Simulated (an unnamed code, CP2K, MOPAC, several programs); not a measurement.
Energy against volume for CsI built on the zincblende prototype, at fixed shape and fractional coordinates, computed by several methods (PBE and r2SCAN, where shown, with plane waves in the unnamed code); the cell shown is that of r2SCAN. It is cubic, F-43m (No. 216); conventional cell a = 8.742 Å, 83.51 Å³ an atom. Around Cs lie 4 I at 3.79 Å; around I lie 4 Cs at 3.79 Å. No spin polarisation. The prototype was imposed, so other structures may be more stable. Energies count from each curve's lowest point; fits are third-order Birch-Murnaghan.

```
Cs I
1.0
     0.00000    4.37102    4.37102
     4.37102    0.00000    4.37102
     4.37102    4.37102    0.00000
Cs I
1 1
Direct
  0.00000 0.00000 0.00000
  0.25000 0.25000 0.25000
```

PBE/SZV (CP2K), on the shape of the cell shown:

| V (Å³/atom) | E (meV/atom) |
| --- | --- |
| 73.491 | 69.59 |
| 78.501 | 27.13 |
| 83.512 | 6.03 |
| 88.523 | 0.00 |
| 93.534 | 4.67 |

V₀ = 88.56 Å³ an atom and B₀ = 6 GPa.

PBE, on the shape of its own relaxed cell:
```csv
V (Å³/atom),E (meV/atom)
78.501,5.98
81.007,1.45
83.512,0.00
86.018,1.14
88.523,4.44
```
V₀ = 83.59 Å³ an atom and B₀ = 5 GPa.

light PBE (260 eV, its own mesh), on the shape of the cell shown:
```csv
V (Å³/atom),E (meV/atom)
76.831,42.57
80.172,55.19
83.512,27.94
86.853,0.00
90.193,10.30
93.534,36.73
```
The points scatter about a smooth fit, as a low cutoff and a light mesh can make them, so no fit is quoted.

PBE/DZVP (CP2K), on the shape of the cell shown:
```csv
V (Å³/atom),E (meV/atom)
73.491,30.75
78.501,7.25
83.512,0.00
88.523,4.11
93.534,16.14
```
V₀ = 83.92 Å³ an atom and B₀ = 6 GPa.

PM7 (MOPAC), on the shape of the cell shown, as a cluster of 8 atoms at the zone centre:
```
V (Å³/atom)  E (meV/atom)
     73.491        208.67
     78.501        125.40
     83.512         66.51
     88.523         28.55
     93.534          0.00
```
The lowest point is an end point, so the minimum isn't bracketed.

Wall times, where recorded: PBE single point in the unnamed code (11 runs, 2 atoms), 0.35 to 1.1 s each on 2 threads. They ran on Arm Neoverse V2. Each time covers all that its run computed. The hosts were shared, so the times are rough. The unnamed code was a development build.
